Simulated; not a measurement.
# LaZn, a known structure type with other elements, at an estimated volume

```
Zn La
1.0
     3.67730    0.00000    0.00000
     0.00000    3.67730    0.00000
     0.00000    0.00000    3.67730
Zn La
1 1
Direct
  0.00000 0.00000 0.00000
  0.50000 0.50000 0.50000
```

Single point with PBE, no spin polarisation. Cutoff 420 eV, PAW datasets, 9×9×9 Γ-centred k mesh, fermi-dirac filling (width 0.0542 eV).

Question: How is the charge shared?

Answer: Bader charges in e: La +0.93, Zn -0.93. In the mean La gives up most and Zn takes most.

Question: What is the formation energy?

Answer: -0.29 eV an atom against the elements' usual phases (free molecules for gases, crystals otherwise, with no correction for O₂ or N₂), so it is bound against them; other compounds may still compete. Relaxing would lower it.

Question: What happens at the Fermi level?

Answer: It is a metal, with about 2.1 states/eV a cell as the mean within 0.25 eV of the Fermi level, mostly La d (76 %).

Question: Describe some of the short contacts.

Answer: Zn–La at 3.18 Å: least valence density 0.15 e/Å³ and ELF 0.18 there. Zn–Zn at 3.68 Å: least valence density 0.11 e/Å³ and ELF 0.51 there. La–La at 3.68 Å: least valence density 0.09 e/Å³ and ELF 0.09 there. These are pseudo-fields; inside the PAW spheres they differ from the all-electron ones.

Question: Is the cell too large or too small?

Answer: The pressure is 3.9 GPa (compression positive), so with the atoms held at these fractions the cell would first expand.

Origin: a known structure type with other elements, at an estimated volume, so it need not be a known compound. Caveats: f levels without a U or exact exchange are poorly placed.

Time and hardware: the run behind this (2 atoms in its input) took 8.9 s (wall time) on one thread (processor not recorded). The program was a development build.
